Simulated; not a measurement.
GeOSe, SnOSe, PbOSe: one prototype (Janus 1T monolayer), with Ge, Sn, Pb on the same site. Each was relaxed with r2SCAN, and the gaps are read on those cells (d direct, i indirect). The cells were built from prototypes, so some may not be known phases; no magnetic order is allowed.

Task: Order them by the r2SCAN gap, smallest first (an overlap counts as negative).
A. SnOSe
B. PbOSe
C. GeOSe

Result: C (-0.32 eV), B (-0.08 eV), A (0.15 eV).

Task: And by the lattice length a, shortest first.
A. GeOSe
B. SnOSe
C. PbOSe

Result: A (3.247 Å), B (3.517 Å), C (3.667 Å).

Overlapping bands make a metal at that level, for which these meshes are coarse; small forces, stresses and energy differences are uncertain.

For some runs the program warns that the potential is rough where the density is thin, which bears on empty states near the vacuum.

Timing: 15 timed runs behind this needed 5.5 to 57 s of wall time each (median 23 s), on 2 to 4 threads of AMD EPYC 7R13 (Zen 3) or Arm Neoverse V2, plus one NVIDIA H100 GPU for 3 of the runs. Shared hosts; development build.
